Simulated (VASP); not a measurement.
## A VASP 6.6.1 relaxation on SnGe

INCAR

```
PREC = Accurate
ISIF = 3
ISMEAR = -1
LASPH = .TRUE.
LREAL = .FALSE.
NELM = 120
NBANDS = 21
EDIFF = 1E-7
ENCUT = 600
EDIFFG = -5E-3
GGA = PS
NELECT = 28.1
NSW = 40
LWAVE = .FALSE.
LCHARG = .FALSE.
SIGMA = 0.02
IBRION = 2
```

KPOINTS

```
KPOINTS created by Atomic Simulation Environment
0
Gamma
6 6 6
0 0 0
```

POSCAR

```
Sn Ge
 1.0000000000000000
     0.0000000000000000    3.1091231586591657    3.1091231586591657
     3.1091231586591657    0.0000000000000000    3.1091231586591657
     3.1091231586591657    3.1091231586591657    0.0000000000000000
 Sn  Ge
   1   1
Cartesian
  0.0000000000000000  0.0000000000000000 -0.0000000000000000
  1.5545615793295828  1.5545615793295828  1.5545615793295828
```

The recommended PBE PAW datasets give the neutral cell 28 valence electrons.

Command

```
mpirun -np 1 vasp_std
```

OSZICAR

```
N       E                     dE             d eps       ncg     rms          rms(c)
DAV:   1     0.226559510363E+03    0.22656E+03   -0.15574E+04   712   0.294E+03
DAV:   2     0.274924296249E+02   -0.19907E+03   -0.19335E+03   672   0.641E+02
DAV:   3    -0.715188249903E+01   -0.34644E+02   -0.34343E+02   777   0.167E+02
DAV:   4    -0.870968649508E+01   -0.15578E+01   -0.15571E+01   752   0.394E+01
DAV:   5    -0.875103587878E+01   -0.41349E-01   -0.41347E-01   871   0.661E+00    0.311E+00
DAV:   6    -0.862308645237E+01    0.12795E+00   -0.11858E-01   920   0.342E+00    0.176E+00
DAV:   7    -0.858467976579E+01    0.38407E-01   -0.80506E-02   717   0.270E+00    0.307E-01
DAV:   8    -0.858432532390E+01    0.35444E-03   -0.10310E-02   752   0.124E+00    0.874E-02
DAV:   9    -0.858464382350E+01   -0.31850E-03   -0.90740E-04   777   0.279E-01    0.478E-02
DAV:  10    -0.858471723659E+01   -0.73413E-04   -0.13796E-04   745   0.153E-01    0.940E-03
...
DAV:   6    -0.858717970777E+01    0.20047E-07   -0.37947E-08   401   0.247E-03
   4 F= -.85871797E+01 E0= -.85869066E+01  d E =-.245919E-02
       N       E                     dE             d eps       ncg     rms          rms(c)
DAV:   1    -0.858730293462E+01   -0.12321E-03   -0.19313E-03   807   0.731E-01    0.595E-02
DAV:   2    -0.858721298051E+01    0.89954E-04   -0.13316E-04   876   0.198E-01    0.286E-02
DAV:   3    -0.858718955050E+01    0.23430E-04   -0.53729E-05   902   0.112E-01    0.612E-03
DAV:   4    -0.858718897894E+01    0.57157E-06   -0.36785E-06   900   0.296E-02    0.199E-03
DAV:   5    -0.858718909070E+01   -0.11176E-06   -0.11928E-07   450   0.521E-03    0.816E-04
DAV:   6    -0.858718910451E+01   -0.13815E-07   -0.33890E-08   391   0.247E-03
   5 F= -.85871891E+01 E0= -.85869118E+01  d E =-.246859E-02
```

From OUTCAR

```
k-points           NKPTS =     16   k-points in BZ     NKDIM =     16   number of bands    NBANDS=     21

   NELECT =      28.1000    total number of electrons

   dimension x,y,z NGX =    36 NGY =   36 NGZ =   36
   dimension x,y,z NGXF=    72 NGYF=   72 NGZF=   72

  energy-cutoff  :      600.00
  volume of cell :       61.19
      direct lattice vectors                 reciprocal lattice vectors
     0.000000000  3.127605628  3.127605628    -0.159866703  0.159866703  0.159866703
     3.127605628 -0.000000000  3.127605628     0.159866703 -0.159866703  0.159866703
     3.127605628  3.127605628  0.000000000     0.159866703  0.159866703 -0.159866703

 k-points in reciprocal lattice and weights: KPOINTS created by Atomic Simulation Env
   0.00000000  0.00000000  0.00000000       0.005
   0.16666667  0.00000000  0.00000000       0.037
   0.33333333  0.00000000  0.00000000       0.037
   0.50000000  0.00000000  0.00000000       0.019
   0.16666667  0.16666667  0.00000000       0.028
   0.33333333  0.16666667  0.00000000       0.111
   0.50000000  0.16666667  0.00000000       0.111
  -0.33333333  0.16666667  0.00000000       0.111
   ...

 E-fermi :   4.5305

 k-point     1 :       0.0000    0.0000    0.0000
  band No.  band energies     occupation
      1     -19.9002      2.00000
      2     -19.9002      2.00000
      3     -19.9002      2.00000
      4     -19.8857      2.00000
      5     -19.8857      2.00000
      6     -16.8503      2.00000
      7     -16.8503      2.00000
      8     -16.8503      2.00000
      9     -16.8170      2.00000
     10     -16.8170      2.00000
     11      -6.5786      2.00000
     12       3.3012      2.00000
     13       4.5433      0.69031
     14       4.5433      0.69025
     15       4.5433      0.69025
     16       6.8459      0.00000
     17       6.8459      0.00000
     18       6.8459      0.00000
     19       9.8893      0.00000
     20      12.9639      0.00000
     21      12.9639      0.00000

 k-point     2 :       0.1667    0.0000    0.0000
  band No.  band energies     occupation
      1     -19.9004      2.00000
      2     -19.9004      2.00000
      3     -19.9001      2.00000
      4     -19.8853      2.00000
      5     -19.8853      2.00000
      6     -16.8515      2.00000
      7     -16.8478      2.00000
      8     -16.8478      2.00000
      9     -16.8172      2.00000
     10     -16.8172      2.00000
     11      -6.3069      2.00000
     12       1.3937      2.00000
     13       4.1225      2.00000
     14       4.1225      2.00000
     15       4.8745      0.00000
     16       7.4003      0.00000
     17       7.4004      0.00000
     18       7.8336      0.00000
     19      11.1103      0.00000
     20      11.9038      0.00000
     21      11.9038      0.00000

 ...

  Total       -0.0071436     -0.0071436     -0.0071436      0.0000000      0.0000000      0.0000000
  in kB       -0.1870510     -0.1870510     -0.1870510      0.0000000      0.0000000      0.0000000
  external PRESSURE =      -0.1870510 kB  Pullay stress =       0.0000000 kB

 POSITION                                       TOTAL-FORCE (eV/Angst)
 -----------------------------------------------------------------------------------
      0.00000     -0.00000      0.00000         0.000000     -0.000000      0.000000
      1.56380      1.56380      1.56380        -0.000000      0.000000     -0.000000
 -----------------------------------------------------------------------------------
    total drift:                               -0.000000     -0.000000     -0.000000

  FREE ENERGIE OF THE ION-ELECTRON SYSTEM (eV)
  ---------------------------------------------------
  free  energy   TOTEN  =        -8.5871891045 eV

  energy  without entropy=       -8.5866344451  energy(sigma->0) =       -8.58691177
```

| ionic step | ΔE (meV/atom) | volume (Å³) | largest force (eV/Å) | pressure (GPa) | electronic steps |
| --- | --- | --- | --- | --- | --- |
| 1 | 0.0 | 60.11 | 0.000 | 0.77 | 14 |
| 2 | -1.2 | 61.37 | 0.000 | -0.15 | 10 |
| 3 | -1.2 | 61.15 | 0.000 | 0.07 | 6 |
| 4 | -1.2 | 61.23 | 0.000 | -0.08 | 6 |
| 5 | -1.2 | 61.19 | 0.000 | -0.02 | 6 |

It converged. Results: relaxed cell vector lengths 4.423, 4.423, 4.423 Å; relaxed cell volume 61.19 Å³.

The cell is charged and sits in a uniform background.

On sound settings the PBEsol relaxation ends at 57.28 Å³.

The run took about 35 s on one core of a shared host (Intel Xeon 6975P-C) and held 0.23 GiB at most.
